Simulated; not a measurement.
Theory: DFT PBE, scalar-relativistic, plane waves, PAW. All cells share a 420 eV cutoff and Γ-centred k meshes spaced at most about 0.3 Å⁻¹ (about 0.25 or finer for metals, 2π included). No spin polarisation.

Temperature and zero-point effects are left out.

Two relaxed structures of InGa3Se2:

A. Space group P4mm (No. 99), tetragonal, a = 4.928 Å, c = 7.321 Å. In is surrounded by 1 Ga at 2.66 Å and 4 Se at 2.76 Å; Ga on a site of symmetry 4mm is surrounded by 4 Ga at 2.65 Å and 1 In at 2.66 Å; Ga on a site of symmetry 2mm has 1 Se at 2.45 Å and 2 Ga at 2.65 Å; around Se lie 1 Ga at 2.45 Å and 2 In at 2.76 Å.

B. Space group P6/mmm (No. 191), hexagonal, a = 4.905 Å, c = 10.203 Å. In is surrounded by 2 Se at 2.65 Å; Ga on a site of symmetry -6m2 has 6 Ga at 2.83 Å; Ga on a site of symmetry 6/mmm is surrounded by 2 Se at 2.45 Å and 6 Ga at 2.83 Å; around Se lie 1 Ga at 2.45 Å and 1 In at 2.65 Å.

Question: Which would you expect to be lower, and how large is the difference?

Answer: A is lower, by 168 meV/atom. A has space group P4mm (No. 99), 29.6 Å³/atom and no gap on its mesh; B has space group P6/mmm (No. 191), 35.4 Å³/atom and no gap. Counting Se atoms around Ga and In (those within 1.25 times the shortest such distance or 1.15 times the sum of covalent radii; a plus sign parts nearer from farther groups; the shortest distance is added where it is long for a bond; a slash parts the counts of unlike sites), A has In 4, Ga 1/4+4 from 4.2 Å and B has In 2, Ga 2/6 from 3.7 Å. The denser one is the lower, and pressure would at first widen the difference. Both come from invented guesses. The lowest form computed isn't among them: it has space group P6/mmm (No. 191), 24.6 Å³/atom and lies 8 meV/atom below the best shown.

Cells relaxed within their symmetry can be saddle points. Some candidate types were left out of the draw beforehand, so a known form may be missing.
